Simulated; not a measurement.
Level of theory: DFT PBE, scalar-relativistic, plane waves, PAW. The screen uses 420 eV, coarse Γ-centred meshes (up to 0.6 Å⁻¹ on the start cell), Gaussian smearing of 0.15 eV, tolerances of 0.08 eV/Å and 0.8 GPa and 16 steps at most, with the symmetry of each start kept. Magnetic atoms start with parallel moments. Energies are free energies per atom, good to about 0.1 eV/atom between metallic cells, end volumes are rough, and groups of ends are read at 0.1 Å.

Two trial cells of IrCl4, not yet relaxed:

A.

Space group P6/mmm (No. 191). a = 7.437 Å, b = 7.437 Å, c = 6.426 Å, α = 90.00°, β = 90.00°, γ = 120.00°
| atom | site | symmetry | x | y | z |
| --- | --- | --- | --- | --- | --- |
| Ir | 1a | 6/mmm | 0.0000 | 0.0000 | 0.0000 |
| Ir | 1b | 6/mmm | 0.0000 | 0.0000 | 0.5000 |
| Cl | 6k | m2m | 0.6468 | 0.0000 | 0.5000 |
| Cl | 2d | -6m2 | 0.3333 | 0.6667 | 0.5000 |

B.

Space group I4/mmm (No. 139). a = 4.760 Å, b = 4.760 Å, c = 10.860 Å, α = 90.00°, β = 90.00°, γ = 90.00°
| atom | site | symmetry | x | y | z |
| --- | --- | --- | --- | --- | --- |
| Ir | 2a | 4/mmm | 0.0000 | 0.0000 | 0.0000 |
| Cl | 4e | 4mm | 0.5000 | 0.5000 | 0.2890 |
| Cl | 4c | mmm. | 0.0000 | 0.5000 | 0.0000 |

Question: Does the order of the two change on relaxation?

Answer: As given, B is lower by 1.90 eV/atom. Relaxed, B is lower by 0.92 eV/atom, so the order holds. A goes from P6/mmm at 30.8 Å³/atom to P6/mmm at 30.2 Å³/atom and gains 1.00 eV/atom. B goes from I4/mmm at 24.6 Å³/atom to I4/mmm at 27.0 Å³/atom and gains 0.01 eV/atom. The closest pair in A goes from Cl–Cl at 2.18 Å to Ir–Ir at 2.42 Å. The closest pair in B goes from Ir–Cl at 2.29 Å to Ir–Cl at 2.25 Å. At the end: counting Cl atoms around Ir (those within 1.25 times the shortest such distance or 1.15 times the sum of covalent radii, 1.27 where that leaves under three; the shortest distance is added where it exceeds 1.18 times the sum of covalent radii; a slash parts the counts of unlike sites), A has Ir 6/12 from 3.5 Å and B has Ir 6. The lowest end among all the guesses of this search lies 0.25 eV/atom under the better of the two.

No dispersion correction is applied, so the spacing and binding between layers, chains or molecules are poorly described (P6/mmm, I4/mmm), and this can change margins and order among such cells. These runs have no spin–orbit coupling, which can matter for Ir. Other magnetic orders may lie lower.

Of two of the runs behind this (PBE cell relaxation; inputs of 5 to 10 atoms), the shorter took 18 s of wall time and the longer 73 s, on one thread of Intel Xeon 6975P-C (Granite Rapids). Launch command: `dft run input.yaml --threads 1 --pin off --max-ram 2560MiB --backend cpu --events-out ev --progress --plain --runs-dir out`. The hosts were shared, so the times are rough. The program was a development build.
